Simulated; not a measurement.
Level of theory: DFT PBE, scalar-relativistic, plane waves, PAW. Settings: cutoff 420 eV, Γ-centred meshes spaced at most about 0.3 Å⁻¹, and about 0.25 Å⁻¹ or finer for metals (2π included), Gaussian smearing. No spin polarisation in the final relaxations.

All energies are static (0 K, no zero-point motion). All come from trial cells, and lower structures may exist.

Question: These unrelaxed guesses for ZnTe₃O are each relaxed within their symmetry. Order them by the energy at which they end, lowest first.
A.

```xyz
5
Lattice="3.1677 -5.2393 0.0000 3.1677 5.2393 0.0000 0.0000 0.0000 4.0399" Properties=species:S:1:pos:R:3 pbc="T T T"
Zn    0.0000    0.0000    0.0000
Te    1.5838    2.6197    2.0199
Te    1.5838   -2.6197    2.0199
Te    3.1677    0.0000    2.0199
O     0.0000    0.0000    2.0199
```

B.

```xyz
5
Lattice="4.7717 0.0000 0.0000 -2.3859 4.1324 0.0000 0.0000 0.0000 5.9626" Properties=species:S:1:pos:R:3 pbc="T T T"
Zn    0.0000    2.7550    0.0000
Te    2.3859    1.3775    4.4418
Te    2.3859    1.3775    1.5208
Te    0.0000    2.7550    2.9813
O     0.0000    0.0000    2.9813
```

C.

```xyz
5
Lattice="4.9532 0.0000 0.0000 0.0000 4.9532 0.0000 0.0000 0.0000 4.9532" Properties=species:S:1:pos:R:3 pbc="T T T"
Zn    0.0000    0.0000    0.0000
Te    0.0000    2.4766    2.4766
Te    2.4766    2.4766    0.0000
Te    2.4766    0.0000    2.4766
O     2.4766    2.4766    2.4766
```

D.

```xyz
5
Lattice="4.7008 0.0000 0.0000 0.0000 4.7008 0.0000 0.0000 0.0000 4.7222" Properties=species:S:1:pos:R:3 pbc="T T T"
Zn    2.3504    2.3504    2.2761
Te    2.3504    2.3504    0.0756
Te    2.3504    0.0000    2.4320
Te    0.0000    2.3504    2.4320
O     0.0000    0.0000    0.0000
```

Answer: A (ends in P6/mmm, 0 meV/atom), B (ends in P-6m2, 77 meV/atom), D (ends in P4mm, 166 meV/atom), C (ends in Pm-3m, antiperovskite type, 0.35 eV/atom).

These runs have no spin–orbit coupling, which can matter for Te. Cells relaxed within their symmetry can be saddle points. Some structure types and database cells were kept out of the candidates from the start, so a known form may be missing.

Timing: 4 of the runs behind this (PBE cell relaxation; inputs of 5 atoms) took 87 s to 5.6 min of wall time each, on one thread of Intel Xeon Platinum 8259CL (Skylake/Cascade Lake). Launch command: `dft run input.yaml --threads 1 --pin off --max-ram 2560MiB --backend cpu --events-out ev --progress --plain --runs-dir out`. The hosts were shared with other jobs. The program was a development build.
